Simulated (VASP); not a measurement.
**Y (an interface model): relaxation of cell and atoms with PBE**

Y (an interface model):

```
Y
1.0
     3.64472    0.00000    0.00000
    -1.82236    3.15642    0.00000
     0.00000    0.00000   22.75925
Y
8
Direct
  0.00000 0.00000 0.00000
  0.33333 0.66667 0.12500
  0.00000 0.00000 0.25000
  0.33333 0.66667 0.37500
  0.66667 0.33333 0.50000
  0.33333 0.66667 0.62500
  0.66667 0.33333 0.75000
  0.33333 0.66667 0.87500
```

The cell was built by a generator and needn't be a form met in nature.

* Program: VASP 6.6.1
* Task: relaxation of cell and atoms
* Functional: PBE
* Potentials or basis: VASP PAW PBE potentials, release 64 (Y_sv)
* Cutoff: 520 eV
* k mesh: 15 × 15 × 4
* Occupations: methfessel-paxton, width 0.1 eV
* Spin: no spin polarisation
* Dipole correction: no
* Further INCAR settings: ALGO = Normal; EDIFF = 1e-06; IBRION = 2; EDIFFG = -0.01; NSW = 90; ISIF = 3

```yaml
Relaxed_volume: 32.81 Å³/atom
Relaxed_cell: a = 3.645 Å, b = 3.645 Å, c = 22.819 Å, α = 90.00°, β = 90.00°, γ = 120.00°
Space_group_after_relaxing_to_0.05_Å: P6_3/mmc (No. 194)
Energy_gained_by_relaxing: 0.2 meV/atom
Ionic_steps: 5
Pressure_after_relaxing: -0.3 GPa
Band_gap_on_the_k_mesh: none (metal or under the smearing width)
```

Stress tensor (GPa, compression positive):
```
-0.53  0.00  0.00
 0.00 -0.53  0.00
 0.00  0.00  0.01
```

The path:
```csv
step,energy change (eV),largest force (eV/Å),pressure (GPa),volume (Å³)
1,0.0000,0.0435,-0.25,261.83
2,-0.0008,0.0353,-0.34,262.39
3,-0.0009,0.0305,-0.39,262.74
4,-0.0012,0.0216,-0.38,262.67
5,-0.0014,0.0020,-0.35,262.51
```

Final structure:
```
CELL_PARAMETERS angstrom
3.64472 0.00000 0.00000
-1.82236 3.15642 0.00000
0.00000 0.00000 22.81860
ATOMIC_POSITIONS crystal
Y 0.00000 0.00000 0.00046
Y 0.33333 0.66667 0.12500
Y 0.00000 0.00000 0.24954
Y 0.33333 0.66667 0.37500
Y 0.66667 0.33333 0.50046
Y 0.33333 0.66667 0.62500
Y 0.66667 0.33333 0.74954
Y 0.33333 0.66667 0.87500
```

Levels at points of the mesh, in eV from the Fermi level:
| k point | band 41 | band 42 | band 43 | band 44 | band 45 | band 46 | band 47 | band 48 |
| --- | --- | --- | --- | --- | --- | --- | --- | --- |
| (0.00, 0.00, 0.00) | 0.62 | 0.70 | 0.86 | 0.94 | 0.95 | 1.55 | 1.55 | 1.58 |
| (0.00, 0.00, 0.50) | 0.68 | 0.68 | 0.80 | 0.80 | 1.29 | 1.29 | 1.59 | 1.59 |

Run time: 48 min on 2 MPI ranks on AMD EPYC 7R13 Processor (Zen 3), with other jobs on the host, peak memory 0.94 GiB a rank.
